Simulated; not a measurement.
# RbLuS₂ from a semilocal functional to hybrids

```
Rb Lu S
1.0
     1.99340    1.15089    7.62872
    -1.99340    1.15089    7.62872
     0.00000   -2.30178    7.62872
Rb Lu S
1 1 2
Direct
  0.50000 0.50000 0.50000
  0.00000 0.00000 0.00000
  0.27007 0.27007 0.27007
  0.72993 0.72993 0.72993
```

All runs: unnamed code, plane waves and PAW, scalar-relativistic (no spin–orbit coupling), 4×4×4 k-mesh, Gaussian smearing of 0.05 eV, no spin polarisation. Semilocal reference PBE: gap 2.29 eV, pressure 0.6 GPa. The hybrids carry no U.

Task: How do gap and pressure depend on the exact exchange?

Result: 
| functional | gap | pressure (GPa) | cutoff (eV) | core-seconds |
| --- | --- | --- | --- | --- |
| HSE06-type hybrid with a screening parameter of 0.6 Å⁻¹ | 2.69 eV | 0.5 | 420 | 75 |
| HSE06 | 3.29 eV | 0.3 | 420 | 79 |
| r2SCANh | 3.30 eV | -0.2 | 500 | 110 |
| r2SCAN0-type hybrid with an exact-exchange fraction of 0.15 | 3.61 eV | -0.2 | 500 | 100 |
| PBE0-type hybrid with an exact-exchange fraction taken as 1/ε∞ | 3.68 eV | 0.3 | 420 | 210 |
| PBE0 | 4.00 eV | 0.2 | 420 | 76 |
| HSE06-type hybrid with an exact-exchange fraction of 0.35 and a screening parameter of 0.1 Å⁻¹ | 4.16 eV | 0.0 | 420 | 78 |

In the PBE0 form the gap grows almost linearly with the exact-exchange fraction, by 0.68 eV for each tenth. HSE06 has the same quarter of exact exchange as PBE0 but screens its long-range part, and its gap is 0.71 eV narrower. The dielectric-dependent PBE0 form takes the fraction 0.203 = 1/ε∞, that is ε∞ = 4.9. On shared hosts the hybrid runs at the reference's cutoff took roughly 14 to 39 times the core time of the semilocal one on the same mesh, with some more bands.

Caveats: core times come from shared hosts and scatter; gaps are read on a coarse mesh; stress loosely converged; the cell was built on a prototype listed for this compound, which may not be its ambient form.

Hardware used for the timed runs behind this: 4 threads of Arm Neoverse V2. The machines were shared, and the program was a development build.
